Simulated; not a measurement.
Theory: DFT PBE, scalar-relativistic, plane waves, PAW. All cells share a 420 eV cutoff and Γ-centred k meshes spaced about 0.3 Å⁻¹ or finer (0.25 for metals, 2π included). No spin polarisation.

Temperature and zero-point effects are left out.

Two forms of Mg5Te3 were relaxed alike.

A.

```
Mg Te
1.0
     3.91431    0.00000    0.00000
     0.00000    3.91431    0.00000
     0.00000    0.00000   13.02447
Mg Te
5 3
Direct
  0.00000 0.00000 0.24497
  0.00000 0.00000 0.75503
  0.00000 0.00000 0.00000
  0.50000 0.50000 0.37898
  0.50000 0.50000 0.62102
  0.50000 0.50000 0.14158
  0.50000 0.50000 0.85842
  0.00000 0.00000 0.50000
```

B.

```
Mg Te
1.0
     3.90973    0.00000    0.00000
     0.00000    3.90973    0.00000
     0.00000    0.00000   13.26955
Mg Te
5 3
Cartesian
  0.0000 0.0000 11.6134
  0.0000 0.0000 1.6561
  0.0000 0.0000 5.0457
  0.0000 0.0000 8.2239
  1.9549 1.9549 0.0000
  1.9549 1.9549 2.8715
  1.9549 1.9549 6.6348
  1.9549 1.9549 10.3980
```

Question: Which placement of the atoms is lower in energy, and by how much?

Answer: B is lower, by 52 meV/atom. The two share one framework of sites and differ in which element sits where. A has space group P4/mmm (No. 123), 24.9 Å³/atom and no gap on its mesh; B has space group P4/mmm (No. 123), 25.4 Å³/atom and no gap. Counting Te atoms around Mg (those within 1.25 times the shortest such distance or 1.15 times the sum of covalent radii, 1.27 where that leaves under three; a plus sign parts nearer from farther groups; the shortest distance is added where it exceeds 1.18 times the sum of covalent radii; a slash parts the counts of unlike sites), A has Mg 5/8 from 3.3 Å and B has Mg 2/4/4+4. Both come from trial cells of a structure search, whose lowest cell (R3m, 30.4 Å³/atom) lies 48 meV/atom below the lower of the two.

These runs have no spin–orbit coupling, which can matter for Te. Cells relaxed within their symmetry can be saddle points.

Cost: 3 of the runs behind this (PBE cell relaxation; inputs of 8 atoms) needed 2.9 to 4.5 min of wall time each, on one thread of Intel Xeon Platinum 8259CL (Skylake/Cascade Lake). Launch command: `dft run input.yaml --threads 1 --pin off --max-ram 2560MiB --backend cpu --events-out ev --progress --plain --runs-dir out`. The hosts were shared, and the program was a development build.
